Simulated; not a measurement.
**ThSi2 (I4_1/amd): other levels of theory at one geometry**

Task: rerun one cell of ThSi2 (I4_1/amd) with changes to the functional and spin–orbit coupling, and weigh what each level gives against its time.

Computed with an electronic-structure code (DFT at several levels, plane waves, PAW, unless a step's input says otherwise).

1 further run of the same task is left out (it didn't finish).

## Step 1: The system as given

Symmetry: I4_1/amd, No. 141, tetragonal system. Conventional cell: a = 4.132 Å, b = 4.132 Å, c = 14.454 Å, α = 90.00°, β = 90.00°, γ = 90.00°. Around Th (site symmetry -4m2) lie 12 Si at 3.16 to 3.17 Å. Si (site symmetry 2mm) has 3 Si at 2.39 to 2.41 Å and 6 Th at 3.16 to 3.17 Å as nearest neighbours.

Coordinates:

```xyz
6
Lattice="-2.0662 2.0662 7.2272 2.0662 -2.0662 7.2272 2.0662 2.0662 -7.2272" Properties=species:S:1:pos:R:3 pbc="T T T"
Th    0.0000    0.0000    0.0000
Th    0.0000    2.0662    3.6136
Si    0.0000    0.0000    6.0239
Si    2.0662    0.0000    2.4104
Si    2.0662    0.0000    4.8168
Si    0.0000    0.0000    8.4304
```

An earlier run at PBE left this cell at 20.570 Å³/atom and 0.00 GPa (10×10×10 mesh), no gap.

Levels to run: PBE+SOC; r²SCAN; PBEsol; LDA. Hardware: 4 threads of Arm Neoverse V1, shared host.

## Step 2: PBE+SOC

Input file input.yaml:

```yaml
crystal:
  lattice:
    - [-2.0662427791, 2.0662427791, 7.2271735754]
    - [2.0662427791, -2.0662427791, 7.2271735754]
    - [2.0662427791, 2.0662427791, -7.2271735754]
  atoms:
    - { symbol: Th, position: [0.0, 0.0, 0.0] }
    - { symbol: Th, position: [0.75, 0.25, 0.5] }
    - { symbol: Si, position: [0.4167564731, 0.4167564731, 0.0] }
    - { symbol: Si, position: [0.1667564731, 0.6667564731, 0.5] }
    - { symbol: Si, position: [0.3332435269, 0.8332435269, 0.5] }
    - { symbol: Si, position: [0.5832435269, 0.5832435269, 0.0] }
basis:
  ecutwfc: 420
  ecutrho_ratio: 4
kpoints:
  mp_grid: { grid: [10, 10, 10] }
hamiltonian:
  xc: pbe
scf:
  occupations: { method: gaussian, width: 0.05 }
output:
  forces: true
  stress: true
  eigenvalues: true
  populations: true
  hubbard: { sites: [{ species: Th, l: f }] }
  dos: { projected: true, de: 0.02 }
  write_density: true
  write_potential: true
  elf: true
  volumetric_format: npy
magnetization:
  noncollinear: true
  spin_orbit: true
```

On the command line:

```
$ dft run input.yaml --threads 4 --pin off --max-ram 8192MiB --backend cpu --events-out ev --progress --plain --runs-dir out
```

After this run come: r²SCAN; PBEsol; LDA.

What does the calculation give? Wanted: for each run, pressure.

The runs gave:

| level | mesh | gap on the mesh (eV) | pressure (GPa) | time |
| --- | --- | --- | --- | --- |
| PBE | 10×10×10 | metal | 0.0 | 47 s* |
| LDA | 10×10×10 | metal | -4.8 | 7.8 s |
| PBEsol | 10×10×10 | metal | -3.1 | 7.7 s |
| PBE+SOC | 10×10×10 | metal | -0.3 | 74 s* |
| r²SCAN | 10×10×10 | metal | -0.2 | 19 s |

Times are on 4 threads of Arm Neoverse V1, shared host. * Includes bands or densities of states.

The pressure runs from -4.8 GPa (LDA) to 0.0 GPa (PBE); a negative pressure means that level wants a smaller cell, a positive one a larger cell. Every level gives a metal. Total energies of different levels have different zeros and can't be compared.
